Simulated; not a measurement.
AlGaAs2 (ordering on rocksalt) by several functionals

All numbers come from an electronic-structure code. Note: simulated data, non-magnetic, for a generated structure that need not be the stable one.

AlGaAs2, ordered on the rocksalt lattice (P4/mmm) with 4 atoms a cell, relaxed with r2SCAN. Space group P4/mmm (No. 123), tetragonal; conventional cell a = 3.747 Å, c = 5.300 Å, 18.60 Å³ an atom. Al has 6 As at 2.65 Å; As has 4 Ga at 2.65 Å and 2 Al at 2.65 Å; Ga has 6 As at 2.65 Å; As has 4 Al at 2.65 Å and 2 Ga at 2.65 Å.

```
Al As Ga
1.0
     3.74673    0.00000    0.00000
     0.00000    3.74673    0.00000
     0.00000    0.00000    5.30000
Al As Ga
1 2 1
Direct
  0.00000 0.00000 0.00000
  0.00000 0.00000 0.50000
  0.50000 0.50000 0.00000
  0.50000 0.50000 0.50000
```

Relaxed lattice by functional, symmetry kept:
```csv
functional,k mesh,a (Å),c (Å),volume (Å³/atom)
PBE,6×6×4,3.779,5.345,19.08
r2SCAN,6×6×4,3.747,5.300,18.60
```

Gaps on the r2SCAN cell, each the least over its mesh and the special points:

| level | k mesh | gap (eV) | kind | edges | least direct gap (eV) |
| --- | --- | --- | --- | --- | --- |
| PBE | 8×8×6 | none (overlap 3.08) | – | – | – |
| PBE+SOC | 8×8×6 | none (overlap 3.01) | – | – | – |
| r2SCAN | 8×8×6 | none (overlap 3.21) | – | – | – |

All runs use a smearing of 0.02 eV.
Wave cutoffs: 420 eV, 500 eV (r2SCAN).
Points off the special ones are mesh points or PBE's searched band edges, reused at the other levels.

r2SCAN gives no gap: the lowest nominally empty band dips 3.21 eV below the top of the last filled one (its bottom at M, the top at Γ–X (0.70 of the way from Γ)), so the cell is a metal or semimetal at this level. With PBE+SOC the bands overlap by 3.01 eV (counted from 1, band 46 peaks at Γ–X (0.70 of the way from Γ) and band 47 bottoms out at M): no gap.

No level opens a gap, but no hybrid is among them, and semilocal functionals can close a real gap.

Only the levels marked +SOC include spin-orbit coupling.

Timing: 5 timed runs behind this (inputs of 4 atoms) took 7.2 to 36 s of wall time each (median 12 s), on 2 threads of Arm Neoverse V1. Among them: PBE band structure, 7.2 s; PBE relaxation, 12 s; r2SCAN single point, 12 s; r2SCAN relaxation, 19 s. Launch command: `dft run input.yaml --threads 2 --pin off --max-ram 2211MiB --backend cpu --events-out ev --progress --plain --runs-dir out`. The times give a sense of scale, and aren't a controlled comparison. The hosts were shared, and the program was a development build.
